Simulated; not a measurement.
An ordered 8-atom cell of Ga2AsP on the zincblende lattice (I-42d), relaxed with r2SCAN. The symmetry is I-42d (No. 122, tetragonal); conventional cell a = 5.558 Å, c = 11.106 Å, 21.44 Å³ an atom. P is surrounded by 4 Ga at 2.37 Å; Ga is surrounded by 2 P at 2.37 Å and 2 As at 2.45 Å; As is surrounded by 4 Ga at 2.45 Å.

```xyz
8
Lattice="-2.7790 2.7790 5.5530 2.7790 -2.7790 5.5530 2.7790 2.7790 -5.5530" Properties=species:S:1:pos:R:3 pbc="T T T"
P     0.0000    0.0000    0.0000
Ga    1.4568    1.3895    4.1648
P     2.7790    0.0000    2.7765
Ga   -1.3895    1.4568    6.9413
As    0.0000    0.0000    5.5530
Ga    1.3222    1.3895   -1.3883
As    0.0000    2.7790    2.7765
Ga    1.3895   -1.4568    6.9413
```

4 runs of the program on this cell differ in the functional (and in the settings that go with it). Levels are in eV from each run's valence top; v1 is the last filled band, c1 the first empty one.

Run A, mean stress +2.6 GPa (compression positive):
```tsv
point	v5	v3	v1	c1	c2	c3
Γ	-2.65	-0.02	0.00	1.13	1.53	1.73
X	-1.32	-1.13	-1.01	1.31	1.31	2.94
P	-2.16	-1.18	-1.15	2.22	2.22	2.49
N	-2.39	-2.19	-1.12	3.08	3.22	3.37
```

Run B, mean stress +0.6 GPa (compression positive):
```tsv
point	v5	v3	v1	c1	c2	c3
Γ	-2.89	-0.02	0.00	2.06	2.14	2.42
X	-1.44	-1.23	-1.09	2.10	2.10	3.78
P	-2.30	-1.27	-1.25	3.05	3.05	3.30
N	-2.59	-2.35	-1.18	3.91	4.02	4.19
```

Run C, mean stress +0.4 GPa (compression positive):
```tsv
point	v5	v3	v1	c1	c2	c3
Γ	-2.94	-0.02	0.00	2.66	2.78	3.07
X	-1.47	-1.25	-1.11	2.72	2.72	4.44
P	-2.35	-1.30	-1.27	3.70	3.70	3.95
N	-2.65	-2.41	-1.21	4.58	4.69	4.87
```

Run D, mean stress 0.0 GPa (compression positive):
```tsv
point	v5	v3	v1	c1	c2	c3
Γ	-2.76	-0.02	0.00	1.65	1.80	2.01
X	-1.38	-1.18	-1.06	1.68	1.68	3.30
P	-2.22	-1.23	-1.20	2.59	2.59	2.85
N	-2.48	-2.27	-1.15	3.39	3.54	3.71
```

Question: Match the runs to PBE, r2SCAN, HSE06, PBE0.

Answer: A is PBE, B is HSE06, C is PBE0, D is r2SCAN. In order of the gap: PBE 1.13, r2SCAN 1.65, HSE06 2.06, PBE0 2.66 eV. The stress vanishes for r2SCAN, which relaxed the cell.

All values are calculated for a non-magnetic cell, which may be hypothetical.

Spin-orbit coupling is left out.

The program warns that its thresholds are loose for a hybrid's stress.

Wall times with 8 atoms in the input: PBE band structure, 17 s; r2SCAN single point, 20 s; r2SCAN relaxation, 54 s; PBE relaxation, 55 s; PBE0 single point, 3.3 min; HSE06 single point, 3.3 min. They ran on 4 threads of Arm Neoverse V2. Launch command: `dft run input.yaml --threads 4 --pin off --max-ram 6451MiB --backend cpu --events-out ev --progress --plain --runs-dir out`. This isn't a like-for-like benchmark. The hosts were shared with other jobs. The program was a development build.
